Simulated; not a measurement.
**CsCl-type LuSb**

The computed numbers are results of PBE, scalar-relativistic (no spin polarisation) in a plane-wave PAW code at 420 eV, Γ-centred 10×10×10 mesh, 0.05 eV Gaussian smearing; PAW files: the program's generated set soft_2.

```yaml
crystal:
  lattice:
    - [3.74050, 0.00000, 0.00000]
    - [0.00000, 3.74050, 0.00000]
    - [0.00000, 0.00000, 3.74050]
  atoms:
    - { symbol: Lu, position: [0.00000, 0.00000, 0.00000] }
    - { symbol: Sb, position: [0.50000, 0.50000, 0.50000] }
```

This is a trial structure: such lanthanide and actinide compounds mostly take the rock-salt structure.

Q: Which orbitals carry the states at the Fermi level, and how many states are there?

A: Within 0.1 eV of it: Lu 5d 52 %, Sb 5p 38 %, Lu 6s 8 % (shares among the projected shells; no valence p shell of Lu is among them). Semilocal functionals place a filled 4f shell too near the Fermi level, by some eV. The density of states at the Fermi level is about 1.1 states/eV per cell, averaged over 0.3 eV.

Density of states (tetrahedra, averaged over 0.5 eV; states/eV per cell of 2 atoms; energy in eV from the Fermi level; projections on Löwdin-orthogonalised atomic orbitals, summed over sites):

```csv
E,total,Lu 4f,Lu 5d,Sb 5p,Lu 6s,Sb 5s
-5.60,28.1,27.9,0.1,0.2,0.0,0.0
-5.10,0.4,0.0,0.1,0.2,0.1,0.0
-4.60,0.6,0.0,0.1,0.4,0.1,0.0
-4.10,1.2,0.0,0.2,0.7,0.2,0.0
-3.60,1.6,0.0,0.4,1.0,0.1,0.0
-3.10,1.2,0.0,0.3,0.8,0.0,0.0
-2.60,1.0,0.0,0.3,0.7,0.0,0.0
-2.10,1.0,0.0,0.3,0.6,0.0,0.0
-1.60,1.0,0.0,0.3,0.6,0.0,0.0
-1.10,1.2,0.0,0.4,0.6,0.1,0.0
-0.60,1.7,0.0,0.7,0.9,0.1,0.0
-0.10,1.2,0.0,0.6,0.5,0.1,0.0
0.40,2.5,0.0,1.9,0.4,0.1,0.0
0.90,1.1,0.0,0.8,0.1,0.1,0.0
1.40,0.7,0.0,0.5,0.1,0.1,0.0
1.90,2.3,0.0,1.7,0.1,0.1,0.0
2.40,1.7,0.0,1.3,0.1,0.1,0.1
2.90,1.6,0.0,1.1,0.1,0.1,0.2
3.40,1.8,0.0,1.3,0.1,0.1,0.2
3.90,1.3,0.0,0.8,0.3,0.1,0.1
4.40,2.2,0.0,1.2,0.5,0.3,0.0
4.90,3.2,0.0,1.8,0.6,0.6,0.0
```

Formal charges Lu³⁺, Sb³⁻ balance and leave closed shells on every ion, yet the run finds no gap: the anions' valence bands overlap the cations' empty bands by 1.0 eV on the mesh. A better functional would shrink the overlap, but with one this large it would likely leave a semimetal or metal.

These numbers lack spin–orbit coupling. A displaced or strained copy of the relaxed cell lay 1.5 meV/atom lower, so the structure isn't a true minimum at this level, unless the mesh, which matters in a metal, makes it so.

Run times: 3 timed runs behind this (PBE single point; inputs of 2 atoms) took 9.5 to 15 s of wall time each, on 2 threads of Arm Neoverse V1. Launch command: `dft run input.yaml --threads 2 --pin off --max-ram 2662MiB --backend cpu --events-out ev --progress --plain --runs-dir out`. The hosts were shared with other jobs. The program was a development build.
